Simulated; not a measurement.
## Notes on CdGa$_{2}$Se$_{4}$

```
CELL_PARAMETERS angstrom
0.00000 5.80868 0.00000
5.80868 0.00000 0.00000
2.90434 2.90434 -5.24719
ATOMIC_POSITIONS crystal
Ga 0.50000 0.50000 0.00000
Ga 0.75000 0.25000 0.50000
Cd 0.00000 0.00000 0.00000
Se 0.40000 0.41000 0.72000
Se 0.59000 0.12000 0.28000
Se 0.88000 0.87000 0.72000
Se 0.13000 0.60000 0.28000
```

Level: PBEsol, no spin polarisation; 420 eV; 5×5×5 Γ-centred mesh; methfessel-paxton occupations (width 0.0662 eV); the program, fixed geometry.

- Charges: Bader charges in e: Cd +0.68, Ga +0.95, Se -0.64. In the mean Ga gives up most and Se takes most.
- Electronic structure: The gap is 1.41 eV, direct at the points sampled.
- Formation energy: -0.59 eV an atom against the elements' usual phases (free molecules for gases, crystals otherwise, with no correction for O₂ or N₂), so it is bound against them; other compounds may still compete. Relaxing would lower it.
- Forces: The largest is on Se4 (and as large on other atoms): 0.26 eV/Å, components (0.24, -0.08, -0.05). It makes 152° with the line to a nearest neighbour, Ga2 at 2.39 Å, pointing away from it.

Origin: a known structure type with other elements, at an estimated volume, so it need not be a known compound.

Cost: the run behind this (7 atoms in its input) needed 2 min (wall time) on one thread (processor not recorded). The program was a development build.
